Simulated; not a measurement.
Computed with an electronic-structure code, DFT PBE, scalar-relativistic, plane waves, PAW. Cutoff 420 eV, Γ-centred 12×12×4 mesh (6-atom cell), Gaussian smearing of 0.02 eV, no spin polarisation.

Energies over the elements count from the elements' standard structures at the same level, with no fitted energy shifts.

Task: Suggest a trial structure for a trigonal semiconductor made of Cd, Mg and S, with a gap near 1.5 eV, a formation energy near −0.91 eV/atom and a density near 3.82 g/cm³, in a cell of 6 atoms.

Result: MgCd₂S₃, space group P3m1 (No. 156). Around Mg lie 4 S at 2.46–2.50 Å; Cd on its first site has 4 S at 2.55–2.56 Å; around Cd on its second site lie 4 S at 2.55–2.57 Å; S on its first site has 1 Mg at 2.46 Å and 3 Cd at 2.55 Å; 2 more sites not described.

```yaml
crystal:
  lattice:
    - [4.13986, 0.00000, 0.00000]
    - [-2.06993, 3.58522, 0.00000]
    - [0.00000, 0.00000, 10.11795]
  atoms:
    - { symbol: Mg, position: [0.00000, 0.00000, 0.99796] }
    - { symbol: Cd, position: [0.33333, 0.66667, 0.32998] }
    - { symbol: Cd, position: [0.66667, 0.33333, 0.67188] }
    - { symbol: S, position: [0.00000, 0.00000, 0.24149] }
    - { symbol: S, position: [0.66667, 0.33333, 0.92559] }
    - { symbol: S, position: [0.33333, 0.66667, 0.58309] }
```

The volume per atom is 25.03 Å³, the density is 3.82 g/cm³ and the formation energy is −0.912 eV/atom. The gap on the 12×12×4 mesh of the 6-atom cell is 1.53 eV.

It was reached by relaxing an invented guess, and it needn't be the stable form of this composition. The answer needn't be unique; the calculation gave this one.

Kohn–Sham gaps at this level usually fall short of measured ones. The reference form of S is held partly by dispersion forces, which this level lacks. Symmetry constrained the relaxation, so the result can be a saddle point.

Time and hardware: 3 of the runs behind this (PBE cell relaxation; inputs of 6 atoms) needed 16 s to 2.2 min of wall time each, on one thread of AMD EPYC (Zen 3). Launch command: `dft run input.yaml --threads 1 --pin off --max-ram 2560MiB --backend cpu --events-out ev --progress --plain --runs-dir out`. The hosts were shared with other jobs. The program was a development build.
